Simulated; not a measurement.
## LaCoO3 under several functionals and dispersion corrections (calculated)

Starting cell:

```cif
data_structure
_symmetry_space_group_name_H-M 'Pm-3m'
_symmetry_Int_Tables_number 221
_cell_length_a 3.8200
_cell_length_b 3.8200
_cell_length_c 3.8200
_cell_angle_alpha 90.000
_cell_angle_beta 90.000
_cell_angle_gamma 90.000
_cell_volume 55.74
loop_
_atom_site_label
_atom_site_type_symbol
_atom_site_symmetry_multiplicity
_atom_site_Wyckoff_symbol
_atom_site_fract_x
_atom_site_fract_y
_atom_site_fract_z
_atom_site_occupancy
La1 La 1 a 0.00000 0.00000 0.00000 1
Co1 Co 1 b 0.50000 0.50000 0.50000 1
O1 O 3 c 0.00000 0.50000 0.50000 1
```

Plane waves and PAW, scalar-relativistic (no spin–orbit coupling), 6×6×6 k-mesh. Spin-polarised, with starting moments of only 0.05 μB, left from an earlier run whose moments had collapsed. In the setting of the table the starting cell (space group Pm-3m) has 3.820 × 3.820 × 3.820 Å. Each functional was followed to zero pressure by scaling the cell, shape and atoms held, then fitted over four more volumes within ±4 % of it.

(1) Order the functionals by equilibrium volume, smallest first.
A. revPBE +U (Co: 3.3 eV)
B. PBE + D3(BJ) +U (Co: 3.3 eV)
C. BLYP +U (Co: 3.3 eV)

(2) What are the cells and stiffnesses?

## Answers

(1) B (10.93 Å³/atom), A (11.36 Å³/atom), C (11.60 Å³/atom).

(2) 
| functional | V0 (Å³/atom) | cell | B0 (GPa) | B′ from the pressures | gap on the mesh | largest moment in an atom's sphere (μB) | cutoff (eV) |
| --- | --- | --- | --- | --- | --- | --- | --- |
| PBE + D3(BJ) +U (Co: 3.3 eV) | 10.93 | 3.795 × 3.795 × 3.795 Å | 204 | 4.5 | 0.62 eV | none | 420 |
| revPBE +U (Co: 3.3 eV) | 11.36 | 3.844 × 3.844 × 3.844 Å | 184 | 4.6 | 0.70 eV | none | 420 |
| BLYP +U (Co: 3.3 eV) | 11.60 | 3.871 × 3.871 × 3.871 Å | 181 | 4.5 | 0.83 eV | none | 420 |

The volumes span 6.1 %, from PBE + D3(BJ) +U (Co: 3.3 eV) to BLYP +U (Co: 3.3 eV), and the stiffness falls as the cell grows. All end without moments, so cell, stiffness and gap are those of the non-magnetic state; with so small a start a magnetic state isn't ruled out.

Caveats: gaps at these levels are rough, and mostly too small; not tested for a lower state; state of the open shells carried from another run; the cell was built on a prototype listed for this compound, which may not be its ambient form.

Points behind the fit for PBE + D3(BJ) +U (Co: 3.3 eV):

| V (Å³/atom) | E − Emin (meV/atom) | P (GPa) |
| --- | --- | --- |
| 10.494 | 12.02 | 9.14 |
| 10.713 | 2.76 | 4.32 |
| 10.931 | 0.00 | 0.00 |
| 11.150 | 2.60 | -3.87 |
| 11.368 | 10.21 | -7.33 |

Cost: 20 of the runs behind this (inputs of 5 atoms) needed 1 to 23 s of wall time each (median 1.8 s), on 8 threads of Arm Neoverse V2. Of these: BLYP+U single point (6 runs), 1.6 to 1.8 s each; revPBE+U single point (6 runs), 1.4 to 1.9 s each; PBE+U single point (2 runs), 1.5 to 23 s each. Launch command: `dft run input.yaml --threads 8 --pin off --max-ram 12288MiB --backend cpu --events-out ev --progress --plain --runs-dir out`. Each time covers all that its run computed. The hosts were shared, so the times are rough. The program was a development build.
